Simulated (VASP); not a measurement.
# BeS: G0W0 on PBE, by volume over the given one and cell

BeS, F-43m (no. 216), 2 atoms in the cell. PBE, GW; PAW potentials S_GW, Be_GW (PBE set).

| Volume over the given one | Cell | Quasiparticle gap on the mesh (eV) | Gap of the starting point on the mesh (eV) | Quasiparticle gap at the zone centre (eV) | Starting gap at the zone centre (eV) | Correction of the gap between the band edges on the mesh (eV) | Time (s) |
|---|---|---|---|---|---|---|---|
| 0.94 | scale = 0.94 | 4.30 | 2.95 | 7.35 | 5.61 | 1.35 | 12 |
| 0.97 | scale = 0.97 | ? | ? | ? | ? | ? | 14 |
| 1 | as given | 4.46 | 3.10 | 7.35 | 5.65 | 1.36 | 15 |
| 1.03 | scale = 1.03 | 4.53 | 3.16 | 7.10 | 5.63 | 1.37 | 14 |

What would be expected in the open row?

Answer: Quasiparticle gap on the mesh (eV): 4.38, Gap of the starting point on the mesh (eV): 3.03, Quasiparticle gap at the zone centre (eV): 7.37, Starting gap at the zone centre (eV): 5.63, Correction of the gap between the band edges on the mesh (eV): 1.35.

Limits: the gaps are those between levels on the mesh, so a band edge that lies off it isn't seen.

## Input of the first row

INCAR.step1:
```
SYSTEM = BeS
PREC = Accurate
ENCUT = 300
ISMEAR = 0
SIGMA = 0.05
LASPH = .TRUE.
LREAL = .FALSE.
GGA = PE
ALGO = Normal
EDIFF = 1E-8
NELM = 150
LWAVE = .TRUE.
LCHARG = .FALSE.
KPAR = 4
```

INCAR.step2, as INCAR.step1 but for:
```
- ALGO = Normal
- NELM = 150
+ ALGO = Exact
+ NELM = 1
+ ISTART = 1
+ NBANDS = 176
+ LOPTICS = .TRUE.
```

INCAR.step3:
```
SYSTEM = BeS
PREC = Accurate
ENCUT = 300
ISMEAR = 0
SIGMA = 0.05
LASPH = .TRUE.
LREAL = .FALSE.
GGA = PE
ALGO = EVGW0
NBANDS = 176
NBANDSGW = 8
ENCUTGW = 200
NOMEGA = 96
PRECFOCK = Fast
ISTART = 1
LWAVE = .FALSE.
LCHARG = .FALSE.
NELMGW = 1
OMEGAMAX = 20
KPAR = 4
```

KPOINTS:
```
k-points
0
Gamma
  4 4 4
```

POSCAR:
```
BeS
1.0
    0.0000000000      2.3754963136      2.3754963136
    2.3754963136      0.0000000000      2.3754963136
    2.3754963136      2.3754963136      0.0000000000
S Be
1 1
Direct
    0.7500000000      0.7500000000      0.7500000000
    0.0000000000      0.0000000000      0.0000000000
```

Commands (each step's output is kept before the next begins):
```
cat potpaw_PBE.64/S_GW/POTCAR potpaw_PBE.64/Be_GW/POTCAR > POTCAR
cp INCAR.step1 INCAR
mpirun -np 4 vasp_std > vasp.out
cp INCAR.step2 INCAR
mpirun -np 4 vasp_std > vasp.out
cp INCAR.step3 INCAR
mpirun -np 4 vasp_std > vasp.out
```

VASP 6.6.1 took 12 s on 4 cores (Intel Xeon 6975P-C (Granite Rapids)), a shared host.
